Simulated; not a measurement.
# Ga5BAs6: balancing the decomposition

All numbers below come from DFT PBE, scalar-relativistic, plane waves, PAW. All cells share a 420 eV cutoff and Γ-centred k meshes spaced at most about 0.3 Å⁻¹ (2π included). No spin polarisation.

Formation energies are uncorrected and refer to the elements' standard structures at the same level.

All energies are static (0 K, no zero-point motion). The reference form of As is held partly by dispersion forces, which this level lacks.

A trial structure of Ga5BAs6 (reached from: Ga and B ordered on zinc blende sites; relaxed: space group P-4m2 (No. 115), a = 3.935 Å, c = 16.969 Å) has a formation energy of -0.197 eV/atom. At its composition the lowest mixture among the elements and 4 reference phases computed alike (others may be missing) consists of these:

| phase | source | ΔE_f (eV/atom) |
| --- | --- | --- |
| As (solid) | element | -0.001 |
| B6As (R-3m) | Materials Project | -0.174 |
| GaAs (F-43m) | COD | -0.352 |

The lowest database cell of As (-0.001) lies slightly below the reference, hence the non-zero entry.

Problem. Write the balanced decomposition and find its energy per atom, per formula unit and per mole of formula units.

Solution. Balancing Ga, B and As gives 6 Ga5BAs6 → 5 As + B6As + 30 GaAs. The left side holds 72 atoms, and the products take 5/72 (As), 7/72 (B6As) and 60/72 (GaAs) of them. The mixture therefore lies at 5/72 × (-0.001) + 7/72 × (-0.174) + 60/72 × (-0.352) = -0.310 eV/atom. The reaction energy is -0.310 − (-0.197) = -0.113 eV/atom. Times 12 atoms that is -1.356 eV per Ga5BAs6, and times 96.485 it is -131 kJ per mole of Ga5BAs6. Decomposition is downhill, so the trial structure is unstable against this mixture.
